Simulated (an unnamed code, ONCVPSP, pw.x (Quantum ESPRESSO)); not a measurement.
**Equation-of-state test of one ONCV potential (lithium (Li))**

- Element: lithium
- Generator: ONCVPSP 4.0.1.1 (patched build)
- Type: optimised norm-conserving Vanderbilt (ONCV)
- Functional: LDA (Perdew-Wang 92)
- Relativity: scalar-relativistic
- Frozen core: [He]
- Valence charge: 1
- Reference configuration: 2s1
- Partial waves: 2s: rc 3.20 bohr, ncon 3, nbas 7, qcut 2.1 1/bohr, 3 projectors, debl 1.2 Ha; p scattering state at 0.29 Ha: rc 3.00 bohr, ncon 4, nbas 7, qcut 3.1 1/bohr, 1 projector; d scattering state at 0.14 Ha: rc 2.95 bohr, ncon 3, nbas 7, qcut 2.9 1/bohr, 3 projectors, debl 2.6 Ha
- Local potential: polynomial inside 2.65 bohr (lpopt 5, dvloc0 1 Ha)
- Core correction: Teter function, parameters optimised by the program

In the p channel the program set the typed energies aside and used 0.050 Ha.

Crystal test: diamond Li in pw.x 7.5, no spin, 8³ k-points, Fermi–Dirac smearing 0.01 Ry, cutoffs 50/200 Ry. The reference is all-electron LAPW (unnamed code) with the same functional, mesh and smearing; V0 and B0 come from Birch–Murnaghan fits to the pressures at five volumes. Errors are pseudo minus all-electron; Δ is the rms difference of the E(V) curves that follow from these fits, minima aligned, over ±6 % about the mean V0. Mesh and smearing are coarse, so the numbers serve the comparison and aren't converged zero-temperature values; the lattice is a test structure that the element need not adopt.

All-electron: a0 = 5.734 Å (V0 = 23.57 Å³/atom), B0 = 5.8 GPa.

**Question.** How far does the potential miss the all-electron equation of state?

**Answer.** mean pressure error (GPa): -0.05; a0 (Å): 5.717; a0 error (%): -0.30; B0 error (%): -4.3; Δ (meV/atom): 0.3. The largest radius (3.20 bohr) exceeds half the bond length (2.35 bohr), so the spheres overlap, which is one possible source of error among others.

```
V (Å³/atom)  P all-electron (GPa)  P pseudo (GPa)
     22.439                  0.31            0.24
     23.029                  0.14            0.08
     23.620                 -0.01           -0.06
     24.210                 -0.15           -0.19
     24.801                 -0.27           -0.30
```

**Question.** At the middle volume, how do free energy and pressure move when the wave cutoff is lowered (ecutrho kept at four times it)?

**Answer.**

```tsv
cutoff (Ry)	shift of F (meV/atom)	shift of P (GPa)
22	+0.8	-0.01
30	+0.3	+0.00
40	+0.0	+0.00
```

The run at the middle volume (29 k-points, 5 iterations) took about 11 s on one core of a shared host (Neoverse-N1, 64 threads, 124 GiB, load 58).
